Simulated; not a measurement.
## Relaxing iron (beta-Sn type)

Computed with an electronic-structure code, DFT, PBE, plane waves (420 eV) with PAW, scalar-relativistic.

k-point mesh 14×14×10, Fermi-Dirac smearing 0.1 eV, no spin polarisation. Cell and atoms relax.

Starting structure:

```cif
data_structure
_symmetry_space_group_name_H-M 'P 1'
_symmetry_Int_Tables_number 1
_cell_length_a 3.4042
_cell_length_b 3.4042
_cell_length_c 3.4042
_cell_angle_alpha 97.454
_cell_angle_beta 97.454
_cell_angle_gamma 137.779
_cell_volume 24.73
loop_
_atom_site_label
_atom_site_type_symbol
_atom_site_fract_x
_atom_site_fract_y
_atom_site_fract_z
_atom_site_occupancy
Fe1 Fe 0.00000 0.00000 0.00000 1
Fe2 Fe 0.75000 0.25000 0.50000 1
```

Question: What cell does the relaxation end in?

Answer: Fddd with a = 2.430 Å, b = 4.280 Å, c = 8.048 Å; 10.46 Å³ per atom against 12.37 at the start (-15.4 %).

The cell has left the beta-Sn structure type; it ends in Fddd.

Question: How much energy does the relaxation gain?

Answer: 592.2 meV per atom.

The k-point mesh keeps fewer symmetry operations than the starting structure has, so the cell can leave it.

Spin polarisation is off here; a magnetic state may lie lower.

Run time: the PBE relaxation behind this (2 atoms in its input) took 9.3 min of wall time on one thread of Intel Xeon Platinum 8259CL (Skylake/Cascade Lake). Launch command: `dft run input.yaml --threads 1 --pin off --max-ram 3584MiB --backend cpu --events-out ev --progress --plain --runs-dir out`. The host was shared with other jobs. The program was a development build.
